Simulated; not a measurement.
Trial structures of Na4IN: starts and ends

Method: DFT PBE, scalar-relativistic, plane waves, PAW. All cells share a 420 eV cutoff and Γ-centred k meshes spaced about 0.3 Å⁻¹ or finer (0.25 for metals, 2π included). No spin polarisation in the final relaxations.

Each guess was relaxed in cell and atoms at zero pressure, within the symmetry of its start. These are static total energies at zero pressure. Coordination counts I or N atoms around Na (for each partner element, those within 1.25 times its shortest distance or 1.15 times the sum of covalent radii, where it is the nearest in units of that sum or under 1.3; a plus sign parts groups by distance over the sum of covalent radii; a slash parts the counts of unlike sites).

| guess | made from | start group | V start (Å³/atom) | end group | V end (Å³/atom) | coordination at the end | gap on mesh (eV) | E over the lowest end (meV/atom) |
| --- | --- | --- | --- | --- | --- | --- | --- | --- |
| 1 | AlWO4 type | Cmmm | 19.7 | Cmmm | 30.2 | Na 3 | 0 | 53 |
| 2 | Na4TeSe type | P4/mmm | 27.5 | P4/mmm | 24.2 | Na 4 | 0 | 27 |
| 3 | RbAlF4 type | P4/mmm | 18.6 | P4/mmm | 28.8 | Na 2/1+4 | 0 | 22 |
| 4 | Mg4SiSn type | R-3m | 29.5 | R-3m | 25.0 | Na 3+1/4 | 0 | 0 |
| 5 | TiNbO4 type | I-4m2 | 26.5 | ? | ? | ? | ? | ? |

Guess 5 as it starts:

```
Na I N
1.0
    -2.51313    2.51313    6.28974
     2.51313   -2.51313    6.28974
     2.51313    2.51313   -6.28974
Na I N
4 1 1
Cartesian
  0.0000 2.5131 0.5453
  0.0000 0.0000 2.6130
  0.0000 2.5131 5.7445
  0.0000 0.0000 9.9665
  0.0000 0.0000 0.0000
  0.0000 2.5131 3.1449
```

Problem. Fill in the missing row: what does this guess relax into, and where does it rank?

Solution. It ends in space group I-4m2 (No. 119), with a = 4.789 Å, c = 17.241 Å, 32.9 Å³/atom and no gap. It lies 6 meV/atom over the lowest end, within the noise of guess 4 and below guess 3. Counting I or N atoms around Na, this end has Na 2/3 and the lowest (guess 4) has Na 3+1/4.

```xyz
6
Lattice="-2.3943 2.3943 8.6203 2.3943 -2.3943 8.6203 2.3943 2.3943 -8.6203" Properties=species:S:1:pos:R:3 pbc="T T T"
Na    0.0000    2.3943    1.9791
Na    0.0000    0.0000    4.2231
Na    0.0000    2.3943    6.6412
Na    0.0000    0.0000   13.0176
I     0.0000    0.0000    0.0000
N     0.0000    2.3943    4.3102
```

The zero of energy is the elements' standard structures at the same level (N₂ as a molecule); no fitted shifts are applied.

Problem. Is the lowest end bound against the elements?

Solution. Yes: its formation energy is −0.25 eV/atom. A negative formation energy is needed for stability but isn't enough: competing phases decide.

Spin–orbit coupling, which can matter for I, is left out. The zero gap of R-3m, I-4m2, P4/mmm at 28.8 Å³/atom, P4/mmm at 24.2 Å³/atom, Cmmm may come from the functional, which often closes small gaps, or the cell may be a true semimetal. The reference form of I is held partly by dispersion forces, which this level lacks. Cells relaxed within their symmetry can be saddle points. A lower structure may well exist outside this small set. Some types were kept out of the candidates beforehand, so the set may lack a known form.

Timing: 10 of the runs behind this (PBE cell relaxation; inputs of 6 atoms) needed 8.2 s to 2.5 min of wall time each (median 23 s), on one thread of AMD EPYC 9R45 (Zen 5). Launch command: `dft run input.yaml --threads 1 --pin off --max-ram 2560MiB --backend cpu --events-out ev --progress --plain --runs-dir out`. The hosts were shared with other jobs. The program was a development build.
